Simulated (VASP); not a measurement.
Write the native input for VASP 6.6.1 that does the following.

```
Task                    : density of states
Functional              : PBE
Dispersion              : D3(BJ)
Potentials or basis     : VASP PAW PBE potentials, release 64 (Ga_d, Sb, H)
Cutoff                  : 520 eV
k mesh                  : 9 × 9 × 1
Occupations             : gaussian, width 0.02 eV
Spin                    : no spin polarisation
Dipole correction       : yes
k mesh for the DOS      : 14 × 14 × 1
Occupations for the DOS : tetrahedron
Further INCAR settings  : ALGO = Normal; EDIFF = 1e-07; NBANDS = 18
```

GaSbH2, a slab with vacuum:

```xyz
4
Lattice="4.3703 0.0000 0.0000 -2.1851 3.7848 0.0000 0.0000 0.0000 32.0000" Properties=species:S:1:pos:R:3 pbc="T T T"
Ga    0.0000    2.5232   16.4072
Sb    2.1851    1.2616   15.5806
H     0.0000    2.5232   17.9714
H     2.1851    1.2616   13.8708
```

The cell was built by a generator and needn't be a form met in nature.

The input as run:

POSCAR

```
GaSbH2
1.0
    4.3702629184      0.0000000000      0.0000000000
   -2.1851314592      3.7847587085      0.0000000000
    0.0000000000      0.0000000000     32.0000000000
Ga Sb H
1 1 2
Direct
    0.3333333333      0.6666666667      0.5127250611
    0.6666666667      0.3333333333      0.4868942448
    0.3333333333      0.6666666667      0.5616060360
    0.6666666667      0.3333333333      0.4334621580
```

INCAR.step1

```
  PREC = Accurate
  ENCUT = 520
  EDIFF = 1E-7
  ISMEAR = 0
  SIGMA = 0.02
  LREAL = F
  LASPH = T
  NELM = 100
  ALGO = Normal
  ISIF = 2
  LWAVE = F
  LCHARG = T
  LDIPOL = T
  IDIPOL = 3
  DIPOL = 0.5 0.5 0.499
  GGA = PE
  IVDW = 12
  NBANDS = 18
```

KPOINTS.step1

```
regular mesh
0
Gamma
  9 9 1
```

INCAR.step2

```
  PREC = Accurate
  ENCUT = 520
  EDIFF = 1E-7
  ISMEAR = -5
  SIGMA = 0.02
  LREAL = F
  LASPH = T
  NELM = 100
  ALGO = Normal
  ISIF = 2
  LWAVE = F
  LCHARG = F
  LDIPOL = T
  IDIPOL = 3
  DIPOL = 0.5 0.5 0.499
  GGA = PE
  IVDW = 12
  LORBIT = 11
  NBANDS = 18
  NEDOS = 2001
  ICHARG = 11
```

KPOINTS.step2

```
regular mesh
0
Gamma
  14 14 1
```

Potentials or basis: VASP PAW PBE potentials, release 64 (Ga_d, Sb, H).

Launch:

```bash
$ cat potpaw_PBE.64/Ga_d/POTCAR potpaw_PBE.64/Sb/POTCAR potpaw_PBE.64/H/POTCAR > POTCAR
$ cp INCAR.step1 INCAR
$ cp KPOINTS.step1 KPOINTS
$ mpirun -np 1 vasp_std > vasp.out
$ cp INCAR.step2 INCAR
$ cp KPOINTS.step2 KPOINTS
$ mpirun -np 1 vasp_std > vasp.out
```

It gave:

| Property | Result |
| --- | --- |
| Valence electrons inside the program's atomic spheres | Ga 11.70; Sb 2.51; H 0.54, 0.53 |
| Dispersion energy per atom | -0.092 eV |

It took 14 min on 1 thread of AMD EPYC 7R43 64-Core Processor (Zen 3), on a shared host, peak memory 0.71 GiB.
